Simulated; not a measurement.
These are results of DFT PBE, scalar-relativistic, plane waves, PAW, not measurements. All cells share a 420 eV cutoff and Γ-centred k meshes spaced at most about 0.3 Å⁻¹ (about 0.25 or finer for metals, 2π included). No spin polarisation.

Temperature and zero-point effects are left out.

Question: Order these relaxed structures of RbZr₂Si₃ by energy, lowest first, with the energy over the lowest of them.
A.

Space group P6/mmm (No. 191). a = 6.318 Å, b = 6.318 Å, c = 4.024 Å, α = 90.00°, β = 90.00°, γ = 120.00°
```csv
atom,site,symmetry,x,y,z
Rb,1a,6/mmm,0.0000,0.0000,0.0000
Zr,2c,-6m2,0.3333,0.6667,0.0000
Si,3g,mmm,0.5000,0.0000,0.5000
```

B.

Space group Amm2 (No. 38). a = 3.711 Å, b = 4.164 Å, c = 19.248 Å, α = 90.00°, β = 90.00°, γ = 90.00°
| atom | site | symmetry | x | y | z |
| --- | --- | --- | --- | --- | --- |
| Rb | 2a | mm2 | 0.0000 | 0.5000 | 0.2236 |
| Zr | 2a | mm2 | 0.0000 | 0.0000 | 0.0441 |
| Zr | 2b | mm2 | 0.5000 | 0.5000 | 0.4209 |
| Si | 2b | mm2 | 0.5000 | 0.0000 | 0.3387 |
| Si | 2a | mm2 | 0.0000 | 0.0000 | 0.4316 |
| Si | 2b | mm2 | 0.5000 | 0.5000 | 0.0408 |

Answer: A (0 meV/atom), B (42 meV/atom). Counting Si atoms around Rb and Zr (those within 1.25 times the shortest such distance or 1.15 times the sum of covalent radii; a plus sign parts nearer from farther groups; a slash parts the counts of unlike sites): A has Rb 12, Zr 6; B has Rb 4+2, Zr 6/6+2. Both come from invented guesses. The lowest form computed isn't among them: it has space group Cm (No. 8), 26.1 Å³/atom and lies 36 meV/atom below the best shown.

Cells relaxed within their symmetry can be saddle points. Some types were kept out of the candidates beforehand, so the set may lack a known form.
